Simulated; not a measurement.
Level of theory: DFT PBE, scalar-relativistic, plane waves, PAW. Settings: cutoff 420 eV, Γ-centred meshes spaced at most about 0.3 Å⁻¹, and about 0.25 Å⁻¹ or finer for metals (2π included), Gaussian smearing. Spin is collinear in cells that carry moments; the others ran without spin or lost their moments.

These are static total energies at zero pressure.

**Question.** Order these relaxed structures of Mg2Si3N by energy, lowest first, with the energy over the lowest of them.
A.
(parallel moments up to 0.8 μB)
```
CELL_PARAMETERS angstrom
4.76495 0.00000 0.00000
-2.38247 4.12657 0.00000
0.00000 0.00000 5.28927
ATOMIC_POSITIONS crystal
Mg 0.33333 0.66667 0.00000
Mg 0.66667 0.33333 0.00000
Si 0.50000 0.00000 0.50000
Si 0.50000 0.50000 0.50000
Si 0.00000 0.50000 0.50000
N 0.00000 0.00000 0.00000
```

B.
(parallel moments up to 0.9 μB)
```
CELL_PARAMETERS angstrom
4.87867 0.00000 0.00000
-2.43934 4.22506 0.00000
0.00000 0.00000 7.30133
ATOMIC_POSITIONS crystal
Mg 0.00000 0.00000 0.23325
Mg 0.00000 0.00000 0.76675
Si 0.50000 0.00000 0.00000
Si 0.00000 0.50000 0.00000
Si 0.50000 0.50000 0.00000
N 0.00000 0.00000 0.50000
```

C.
(no moments)
```
CELL_PARAMETERS angstrom
3.04575 0.00000 0.00000
0.00000 4.04826 0.00000
0.00000 0.00000 7.83756
ATOMIC_POSITIONS crystal
Mg 0.50000 0.50000 0.29450
Mg 0.50000 0.50000 0.70550
Si 0.50000 0.00000 0.50000
Si 0.50000 0.00000 0.00000
Si 0.00000 0.50000 0.00000
N 0.00000 0.50000 0.50000
```

D.
(no moments)
```
CELL_PARAMETERS angstrom
3.84736 0.00000 0.00000
-1.92368 3.33191 0.00000
0.00000 0.00000 7.65831
ATOMIC_POSITIONS crystal
Mg 0.66667 0.33333 0.73292
Mg 0.66667 0.33333 0.26708
Si 0.00000 0.00000 0.00000
Si 0.33333 0.66667 0.50000
Si 0.33333 0.66667 0.00000
N 0.00000 0.00000 0.50000
```

**Answer.** C (0 meV/atom), D (103 meV/atom), B (302 meV/atom), A (436 meV/atom). Forms: C Pmmm; D P-6m2; B P6/mmm; A P6/mmm. Counting Mg or Si atoms around N (for each partner element, those within 1.25 times its shortest distance or 1.15 times the sum of covalent radii, where it is the nearest in units of that sum or under 1.3; the shortest distance is added where it exceeds 1.18 times the sum of covalent radii): C has N 4; D has N 3 from 2.2 Å; B has N 2; A has N 6 from 2.8 Å. C holds Si–Si nets (shortest 2.53 Å); D holds Si–Si nets (shortest 2.22 Å); B holds Si–Si nets (shortest 2.44 Å); A holds Si–Si nets (shortest 2.38 Å). All come from invented guesses. The lowest form computed isn't among them: it has space group P-3m1 (No. 164), 15.3 Å³/atom and lies 0.47 eV/atom below the best shown. Even the lowest of the cells shown lies +0.38 eV/atom against the elements.

Another magnetic order may lie lower. Cells relaxed within their symmetry can be saddle points. Some candidate types were left out of the draw beforehand, so a known form may be missing.
